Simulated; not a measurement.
Computed with DFT PBE, scalar-relativistic, plane waves, PAW. All cells share a 420 eV cutoff and Γ-centred k meshes spaced at most about 0.3 Å⁻¹ (about 0.25 or finer for metals, 2π included). No spin polarisation.

All energies are static (0 K, no zero-point motion).

Question: Order these relaxed structures of GaC by energy, lowest first, with the energy over the lowest of them.
1.

Space group P-6m2 (No. 187). a = 3.163 Å, b = 3.163 Å, c = 9.766 Å, α = 90.00°, β = 90.00°, γ = 120.00°
```json
{"atom": "Ga", "site": "1a", "symmetry": "-6m2", "x": "0.0000", "y": "0.0000", "z": "0.0000"}
{"atom": "Ga", "site": "2g", "symmetry": "3m.", "x": "0.0000", "y": "0.0000", "z": "0.3793"}
{"atom": "C", "site": "2g", "symmetry": "3m.", "x": "0.0000", "y": "0.0000", "z": "0.1854"}
{"atom": "C", "site": "1f", "symmetry": "-6m2", "x": "0.6667", "y": "0.3333", "z": "0.5000"}
```

2.

Space group Pm-3m (No. 221). a = 2.811 Å, b = 2.811 Å, c = 2.811 Å, α = 90.00°, β = 90.00°, γ = 90.00°
```
atom  site  symmetry       x       y       z
  Ga    1a      m-3m  0.0000  0.0000  0.0000
   C    1b      m-3m  0.5000  0.5000  0.5000
```

Answer: 1 (0 meV/atom), 2 (262 meV/atom). Forms: cell 1 P-6m2; cell 2 caesium chloride type, Pm-3m. Counting C atoms around Ga (those within 1.25 times the shortest such distance or 1.15 times the sum of covalent radii, 1.27 where that leaves under three; a plus sign parts nearer from farther groups; the shortest distance is added where it exceeds 1.18 times the sum of covalent radii; a slash parts the counts of unlike sites): cell 1 has Ga 2/1+3; cell 2 has Ga 8 from 2.4 Å. Both come from invented guesses. The lowest form computed isn't among them: it has the wurtzite type, space group P6_3mc (No. 186), 12.9 Å³/atom and lies 0.68 eV/atom below the best shown. Even the lowest of the cells shown lies +1.68 eV/atom against the elements.

In P-6m2, Pm-3m an odd number of electrons in the primitive cell allows no gap without spin; a larger cell or a magnetic state could open one. Cells relaxed within their symmetry can be saddle points. Some structure types and database cells were kept out of the candidates from the start, so a known form may be missing.
